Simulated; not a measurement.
Level of theory: DFT PBE, scalar-relativistic, plane waves, PAW. Cutoff 420 eV, Γ-centred meshes of about 0.25 Å⁻¹ or finer for metals and 0.3 Å⁻¹ for insulators (2π included), Gaussian smearing. No spin polarisation.

Temperature and zero-point effects are left out.

Two forms of Sn3Te2O were relaxed alike.

A.

```yaml
crystal:
  lattice:
    - [3.59313, 0.00000, 0.00000]
    - [0.00000, 5.68699, 4.61248]
    - [0.00000, -5.68699, 4.61248]
  atoms:
    - { symbol: Sn, position: [0.00000, 0.96161, 0.66798] }
    - { symbol: Sn, position: [0.00000, 0.66798, 0.96161] }
    - { symbol: Sn, position: [0.50000, 0.10752, 0.10752] }
    - { symbol: Te, position: [0.50000, 0.74922, 0.32236] }
    - { symbol: Te, position: [0.50000, 0.32236, 0.74922] }
    - { symbol: O, position: [0.50000, 0.86830, 0.86830] }
```

B.

```yaml
crystal:
  lattice:
    - [4.26114, 0.00000, 0.00000]
    - [0.00000, 4.50141, 0.00000]
    - [0.00000, 0.00000, 8.80906]
  atoms:
    - { symbol: Sn, position: [0.00000, 0.50000, 0.10520] }
    - { symbol: Sn, position: [0.00000, 0.50000, 0.75301] }
    - { symbol: Sn, position: [0.50000, 0.50000, 0.43105] }
    - { symbol: Te, position: [0.50000, 0.00000, 0.03643] }
    - { symbol: Te, position: [0.00000, 0.00000, 0.50417] }
    - { symbol: O, position: [0.50000, 0.50000, 0.67015] }
```

**Question.** Which would you expect to be lower, and how large is the difference?

**Answer.** B is lower, by 124 meV/atom. A has space group Amm2 (No. 38), 31.4 Å³/atom and no gap on its mesh; B has space group Pmm2 (No. 25), 28.2 Å³/atom and no gap. Counting O or Te atoms around Sn (for each partner element, those within 1.25 times its shortest distance or 1.15 times the sum of covalent radii, where it is the nearest in units of that sum or under 1.3; a slash parts the counts of unlike sites), A has Sn 3/6 and B has Sn 4/5. In A, Sn on a site of symmetry m is surrounded by 2 O at 2.50 Å and 4 Te at 3.15–3.23 Å; Te is surrounded by 5 Sn at 3.15–3.33 Å, 2 Te at 3.59 Å, 1 O at 3.61 Å and 1 O at 3.91 Å; around O lie 1 Sn at 2.21 Å, 4 Sn at 2.50 Å, 2 O at 3.59 Å, 2 Te at 3.61 Å and 2 Te at 3.91 Å; 1 more site not described. In B, Sn on its first site is surrounded by 1 Sn at 3.10 Å, 4 Te at 3.16 Å and 2 Sn at 3.57 Å; Te on its first site has 4 Sn at 3.16 Å; around O lie 1 Sn at 2.11 Å, 2 Sn at 2.25 Å and 4 Te at 3.43 Å; 3 more sites not described. Both come from trial cells of a structure search, whose lowest cell (Aem2, 29.0 Å³/atom) lies 110 meV/atom below the lower of the two.

No dispersion correction is applied, so the spacing and binding between layers, chains or molecules are poorly described (Pmm2), and this can change margins and order among such cells. These runs have no spin–orbit coupling, which can matter for Te. The zero gap of Pmm2 may come from the functional, which often closes small gaps. Cells relaxed within their symmetry can be saddle points. Some structure types and database cells were kept out of the candidates from the start, so a known form may be missing.

Time and hardware: 3 of the runs behind this (PBE cell relaxation; inputs of 6 to 12 atoms) took 2.6 to 7.7 min of wall time each, on one thread of Intel Xeon 6975P-C (Granite Rapids). Launch command: `dft run input.yaml --threads 1 --pin off --max-ram 2560MiB --backend cpu --events-out ev --progress --plain --runs-dir out`. The hosts were shared with other jobs. The program was a development build.
